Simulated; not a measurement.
PbTe (NiAs type) at its r2SCAN geometry, run in a plane-wave code at 4 levels of theory. Spin-unpolarised throughout. Whether this structure exists isn't addressed.

The LDA input:
```yaml
crystal:
  lattice:
    - [4.5439516052, 0.0, 0.0]
    - [-2.2719758026, 3.9351775237, 0.0]
    - [0.0, 0.0, 7.9257635448]
  atoms:
    - { symbol: Pb, position: [0.0, 0.0, 0.0] }
    - { symbol: Pb, position: [0.0, 0.0, 0.5] }
    - { symbol: Te, position: [0.3333333333, 0.6666666667, 0.25] }
    - { symbol: Te, position: [0.6666666667, 0.3333333333, 0.75] }
kpoints:
  mp_grid: { grid: [6, 6, 4] }
  band_path:
    path:
      - [0.0, 0.0, 0.0]
      - [0.5, 0.0, 0.0]
      - [0.3333333333, 0.3333333333, 0.0]
      - [0.0, 0.0, 0.5]
      - [0.5, 0.0, 0.5]
      - [0.3333333333, 0.3333333333, 0.5]
    npoints: 1
hamiltonian:
  xc: lda
scf:
  occupations: { method: fermi_dirac, width: 0.02 }
  n_extra_bands: 5
output:
  forces: true
  stress: true
  eigenvalues: true
```

Main results, then, where recorded, the levels near the gap in eV from the Fermi energy (columns number the bands from 0), one row a point of the path (Γ, M, K, A, L, H):
```
Crystal: 4 atoms, lattice volume = 141.723 Å³
Symmetry: 24 space group operations
Space group: P63/mmc (ITA 194)
```
```
Basis set: ecut = 420 eV, 2805 PW (Γ)
k-points: 21 of 144
SCF 1 converged in 6 iterations: F = -36860.264928 eV  dr2 = 3.93e-9
Free energy (F): -36860.264928 eV
Internal energy: -36860.264271 eV  (E = F + TS)
E sigma→0 (E₀):  -36860.264599 eV
Entropy (-TS):   -0.000657 eV (-0.164 meV/atom)
Fermi energy:    8.179257 eV
--- Stress (GPa, compression-positive) ---
       -2.773724       0.000000       0.000000
        0.000000      -2.773724       0.000000
        0.000000       0.000000      -3.231308
  P = ⅓ Tr σ = -2.9263 GPa (-29.263 kbar)
```
```tsv
band_27	band_28	band_29	band_30	band_31	band_32
-1.094	-1.094	-0.127	-0.030	1.892	1.892
-1.246	-1.238	-1.079	0.065	0.811	1.877
-3.188	-3.188	-0.003	2.452	2.666	2.666
-1.378	-1.378	-1.378	1.981	1.981	1.982
-2.561	-2.313	-2.313	1.890	1.890	2.641
-2.263	-1.605	-1.605	0.167	0.167	3.161
```

LDA gives no gap: the lowest nominally empty band dips 0.03 eV below the top of the last filled one (its bottom at Γ, the top at K), so the cell is a metal or semimetal at this level.

r2SCAN. Against the first input these blocks differ (the band path and keys that only write files left aside):
```yaml
hamiltonian:
  xc: r2scan
```

```
Basis set: ecut = 500 eV, 3611 PW (Γ)
k-points: 21 of 144
SCF 1 converged in 7 iterations: F = -37833.210908 eV  dr2 = 5.12e-9
Free energy (F): -37833.210908 eV
Fermi energy:    8.593207 eV
--- Stress (GPa, compression-positive) ---
       -0.006936       0.000000       0.000000
        0.000000      -0.006936       0.000000
        0.000000       0.000000      -0.002272
  P = ⅓ Tr σ = -0.0054 GPa (-0.054 kbar)
```
```tsv
band_27	band_28	band_29	band_30	band_31	band_32
-1.436	-1.436	-0.288	0.185	1.949	1.949
-1.593	-1.566	-1.286	0.243	0.821	1.899
-3.526	-3.526	-0.194	2.499	2.724	2.724
-1.718	-1.644	-1.644	2.035	2.035	2.035
-2.888	-2.650	-2.650	1.956	1.956	2.751
-2.519	-1.960	-1.960	0.259	0.259	3.258
```

r2SCAN gives an indirect gap of 0.38 eV, from K to Γ; the least direct gap is 0.47 eV at Γ. The mean stress is close to zero (-0.01 GPa).

Problem. Another run on the same cell gave
```
Basis set: ecut = 420 eV, 2805 PW (Γ)
k-points: 14 of 72
SCF 1 converged in 7 iterations: F = -37774.196657 eV  dr2 = 1.61e-10
SCF 2 stopped early in 6 iterations: F = -37790.413941 eV  dr2 = 3.89e-6
hybrid outer 1: dexx = +1.286e-2 eV, tail = 1.27e-4 eV
SCF 3 converged in 4 iterations: F = -37790.413779 eV  dr2 = 5.42e-9
hybrid outer 2: dexx = +6.061e-7 eV, tail = 2.63e-8 eV, Δε = 2.22e-3 eV
Free energy (F): -37790.413779 eV
Fermi energy:    8.517187 eV
--- Stress (GPa, compression-positive) ---
       -0.019840       0.000000       0.000000
        0.000000      -0.019840       0.000000
        0.000000       0.000000      -0.394220
  P = ⅓ Tr σ = -0.1446 GPa (-1.446 kbar)
```
```tsv
band_27	band_28	band_29	band_30	band_31	band_32
-1.563	-1.563	-0.306	0.202	2.215	2.215
-1.731	-1.680	-1.388	0.297	0.996	2.137
-3.783	-3.783	-0.215	2.785	2.970	2.970
-1.851	-1.756	-1.756	2.265	2.265	2.265
-3.108	-2.853	-2.853	2.098	2.098	3.005
-2.701	-2.112	-2.112	0.352	0.352	3.516
```
Which level of theory and mesh gave it?

Solution. It is HSE06, judged by the exchange loop and the size of the gap (a near hybrid could fit too), on 6×6×2; the blocks that differ from the first input, but for the band path:
```yaml
kpoints:
  mp_grid: { grid: [6, 6, 2] }
hamiltonian:
  xc: hse06
```
With HSE06 the valence top lies at K and the conduction bottom at Γ, 0.42 eV higher; the smallest vertical gap, at Γ, is 0.51 eV. The mean stress, -0.1 GPa, is small, and the program warns that its thresholds are loose for a hybrid's stress.

PBE0. Against the first input these blocks differ (the band path and keys that only write files left aside):
```yaml
kpoints:
  mp_grid: { grid: [6, 6, 2] }
hamiltonian:
  xc: pbe0
scf:
  occupations: { method: fixed }
  n_extra_bands: 5
```

```
Basis set: ecut = 420 eV, 2805 PW (Γ)
k-points: 14 of 72
SCF 1 stopped early in 5 iterations: F = -37774.196051 eV  dr2 = 1.17e-7
SCF 2 stopped early in 6 iterations: F = -37782.598176 eV  dr2 = 7.61e-6
hybrid outer 1: dexx = +2.161e-2 eV, tail = 1.48e-4 eV
SCF 3 converged in 5 iterations: F = -37782.598076 eV  dr2 = 1.14e-8
hybrid outer 2: dexx = +2.364e-6 eV, tail = 4.43e-8 eV, Δε = 3.28e-3 eV
Free energy (F): -37782.598077 eV
Fermi energy:    8.018610 eV
--- Stress (GPa, compression-positive) ---
       -0.016828       0.000000       0.000000
        0.000000      -0.016828       0.000000
        0.000000       0.000000      -0.386808
  P = ⅓ Tr σ = -0.1402 GPa (-1.402 kbar)
```
```tsv
band_27	band_28	band_29	band_30	band_31	band_32
-1.369	-1.369	-0.069	0.967	3.031	3.031
-1.537	-1.480	-1.214	1.075	1.795	2.961
-3.663	-3.663	0.000	3.620	3.827	3.827
-1.678	-1.566	-1.566	3.083	3.083	3.083
-2.973	-2.710	-2.710	2.911	2.911	3.856
-2.549	-1.933	-1.933	1.133	1.133	4.369
```

The PBE0 gap is indirect, 0.97 eV (K to Γ), below the direct gap of 1.04 eV at Γ. The mean stress, -0.1 GPa, is small, and the program warns that its thresholds are loose for a hybrid's stress.

Small level splittings and stresses of the hybrids carry the error of their coarser meshes.

Totals of different functionals can't be compared.

Spin-orbit coupling is left out; in compounds of Pb, Bi, Tl or Hg it can lower a gap by up to about 1 eV, split its edges or invert the bands.

The meshes of the hybrids are coarse, so their gaps aren't converged to the digits shown.

Wall time of the runs with 4 atoms in the input: LDA single point, 1.5 s; PBE band structure, 2.5 s; r2SCAN single point, 3 s; PBE relaxation, 7.5 s; r2SCAN relaxation, 9.1 s; HSE06 single point, 69 s; PBE0 single point, 71 s. They ran on 2 threads of AMD EPYC 9R45 (Zen 5). Launch command: `dft run input.yaml --threads 2 --pin off --max-ram 2211MiB --backend cpu --events-out ev --progress --plain --runs-dir out`. This isn't a like-for-like benchmark. The hosts were shared with other jobs. The program was a development build.
